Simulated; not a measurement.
**Levels of theory for Al2InN3 (ordering on zincblende)**

All numbers come from an electronic-structure code. No magnetic order and no zero-point or thermal motion; the cell was built from a prototype and may be hypothetical.

The cell is Al2InN3 as one 6-atom ordering (P3m1) on the zincblende lattice; cell and atoms were relaxed with r2SCAN. Space group P3m1 (No. 156), trigonal; conventional cell a = 3.227 Å, c = 8.024 Å, 12.06 Å³ an atom. Al is surrounded by 4 N at 1.85–1.96 Å; Al is surrounded by 4 N at 1.89–1.95 Å; In is surrounded by 4 N at 2.08–2.18 Å; N is surrounded by 4 Al at 1.89–1.96 Å; N is surrounded by 3 Al at 1.95 Å and 1 In at 2.18 Å; N is surrounded by 1 Al at 1.85 Å and 3 In at 2.08 Å.

```
CELL_PARAMETERS angstrom
3.22669 0.00000 0.00000
-1.61334 2.79439 0.00000
0.00000 0.00000 8.02387
ATOMIC_POSITIONS crystal
Al 0.00000 0.00000 0.98991
Al 0.66667 0.33333 0.67984
In 0.33333 0.66667 0.33650
N 0.66667 0.33333 0.91495
N 0.33333 0.66667 0.60781
N 0.00000 0.00000 0.22100
```

Relaxed lattice by functional, symmetry kept:
```
functional   k mesh  a (Å)  c (Å)  volume (Å³/atom)
       PBE  12×12×4  3.254  8.083             12.36
    r2SCAN  12×12×4  3.227  8.024             12.06
```

On this one geometry the levels give:
```json
{"level": "PBE", "k mesh": "12×12×4", "gap (eV)": "1.20", "kind": "direct", "edges": "Γ", "least direct gap (eV)": "1.20", "rough cost": "20 core-seconds"}
{"level": "PBE+SOC", "k mesh": "12×12×4", "gap (eV)": "1.20", "kind": "direct", "edges": "Γ", "least direct gap (eV)": "1.20", "rough cost": "110 core-seconds"}
{"level": "r2SCAN", "k mesh": "12×12×4", "gap (eV)": "1.59", "kind": "direct", "edges": "Γ", "least direct gap (eV)": "1.59", "rough cost": "40 core-seconds"}
{"level": "HSE06", "k mesh": "6×6×2", "gap (eV)": "2.32", "kind": "direct", "edges": "Γ", "least direct gap (eV)": "2.32", "rough cost": "2.5 core-minutes"}
{"level": "PBE0", "k mesh": "6×6×2", "gap (eV)": "3.03", "kind": "direct", "edges": "Γ", "least direct gap (eV)": "3.03", "rough cost": "2.6 core-minutes"}
```
PBE, PBE+SOC: smearing of 0.02 eV; the others have fixed occupations.
Wave cutoffs: 420 eV, 500 eV (r2SCAN).
Costs come from shared machines and give only the order; PBE's includes the band path. The runs had 4 threads of Arm Neoverse V1, with other jobs on the host.

With HSE06 the gap is 2.32 eV and direct, at Γ. Spin-orbit coupling changes the PBE gap by -0.004 eV, to 1.20 eV.

r2SCAN covers 35 % of the step from PBE to HSE06, while HSE06 needs about 4 times r2SCAN's rough cost (on a coarser mesh). For gaps to 0.1 eV, spin-orbit coupling (up to 0.01 eV here) can be left out. All these functionals give a gap of the same kind, direct.

r2SCAN (ground state on 9×9×4): The clamped-ion dielectric constant comes out as 5.12 along x and y, 5.25 along z. Born charges, averaged over directions: Al +2.57 to +2.74, In +2.60, N -2.72 to -2.52 e.

Only the levels marked +SOC include spin-orbit coupling.
